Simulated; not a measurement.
The calculation used an electronic-structure code, DFT PBE, scalar-relativistic, plane waves, PAW. Settings: cutoff 420 eV, Γ-centred meshes spaced at most about 0.3 Å⁻¹, and about 0.25 Å⁻¹ or finer for metals (2π included), Gaussian smearing. No spin polarisation.

These are static total energies at zero pressure.

**Question.** Order these relaxed structures of AlIn3Sb2N2 by energy, lowest first, with the energy over the lowest of them.
A.

```xyz
8
Lattice="3.2910 0.0000 0.0000 -1.6455 2.8501 0.0000 0.0000 0.0000 17.7685" Properties=species:S:1:pos:R:3 pbc="T T T"
Al    0.0000    0.0000   10.2280
In    1.6455    0.9500    6.8123
In    1.6455    0.9500    1.2524
In    0.0000    0.0000   16.2249
Sb    0.0000    0.0000    3.9625
Sb    1.6455    0.9500   13.7197
N     0.0000    1.9001   10.2129
N     0.0000    1.9001   17.5454
```

B.

```xyz
16
Lattice="7.0929 0.0000 0.0000 0.0000 7.4121 0.0000 0.0000 0.0000 6.8814" Properties=species:S:1:pos:R:3 pbc="T T T"
Al    0.0000    5.5512    6.5343
Al    3.5465    1.8609    3.0936
In    5.2593    4.5590    3.8487
In    1.8336    4.5590    3.8487
In    3.5465    5.8234    6.6339
In    0.0000    1.5886    3.1932
In    1.7129    2.8531    0.4080
In    5.3801    2.8531    0.4080
Sb    0.0000    6.2330    2.3219
Sb    3.5465    6.5567    2.5116
Sb    3.5465    1.1790    5.7626
Sb    0.0000    0.8554    5.9523
N     1.6443    4.7418    6.0742
N     5.4487    4.7418    6.0742
N     5.1907    2.6702    2.6335
N     1.9022    2.6702    2.6335
```

C.

```xyz
8
Lattice="3.2985 0.0000 0.0000 -1.6493 2.8566 0.0000 0.0000 0.0000 18.0747" Properties=species:S:1:pos:R:3 pbc="T T T"
Al    0.0000    1.9044    0.4157
In    1.6493    0.9522   15.6854
In    0.0000    1.9044    9.5244
In    1.6493    0.9522    3.2086
Sb    0.0000    1.9044   12.5918
Sb    1.6493    0.9522    6.1082
N     1.6493    0.9522   17.9508
N     0.0000    1.9044    2.2951
```

**Answer.** C (0 meV/atom), A (173 meV/atom), B (190 meV/atom). Forms: C P3m1; A P3m1; B Pmn2_1. Counting N or Sb atoms around Al and In (for each partner element, those within 1.25 times its shortest distance or 1.15 times the sum of covalent radii, where it is the nearest in units of that sum or under 1.3; a plus sign parts groups by distance over the sum of covalent radii; the shortest distance is added where it exceeds 1.18 times the sum of covalent radii; a slash parts the counts of unlike sites): C has Al 4, In 1/1+3/4; A has Al 3, In 3 from 3.4 Å/6; B has Al 4, In 4. All come from invented guesses.

The k mesh leaves some 4 meV/atom of noise in the energy of each metallic cell. No dispersion correction is applied, so the spacing and binding between layers, chains or molecules are poorly described (P3m1 at 21.3 Å³/atom, P3m1 at 20.8 Å³/atom), and this can change margins and order among such cells. Spin–orbit coupling, which can matter for Sb, is left out. Cells relaxed within their symmetry can be saddle points. Some types were kept out of the candidates beforehand, so the set may lack a known form.
